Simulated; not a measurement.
## Notes on CdI2

```
Cd I
1.0
     4.06638    0.00000    0.00000
    -2.03319    3.52159    0.00000
    -2.03319    1.17386    6.83112
Cd I
1 2
Cartesian
  0.0000 0.0000 0.0000
  -2.0332 3.5216 5.1233
  2.0332 1.1739 1.7078
```

Single point with PBE, no spin polarisation. Cutoff 420 eV, PAW datasets, 7×7×7 Γ-centred k mesh, gaussian filling (width 0.2655 eV).

- Charges: Bader charges in e: Cd +0.77, I -0.38. In the mean Cd gives up most and I takes most.
- Electronic structure: The gap is 1.95 eV, indirect (the least direct gap found is 2.19 eV).
- Stress: The pressure is 6.0 GPa (compression positive), so with the atoms held at these fractions the cell would first expand. The principal stresses 5.1, 6.4, 6.4 GPa differ, so its shape would change too.
- Formation energy: -0.50 eV an atom against the elements' usual phases (free molecules for gases, crystals otherwise, with no correction for O₂ or N₂), so it is bound against them; other compounds may still compete. Relaxing would lower it.

Origin: a known structure type with other elements, at an estimated volume, so it need not be a known compound. Caveats: no spin-orbit coupling, which can shift this gap by tenths of an eV; wide smearing; the mesh misses a band edge that the path finds.

Time and hardware: the run behind this (3 atoms in its input) took 30 s of wall time on one thread (processor not recorded). The program was a development build.
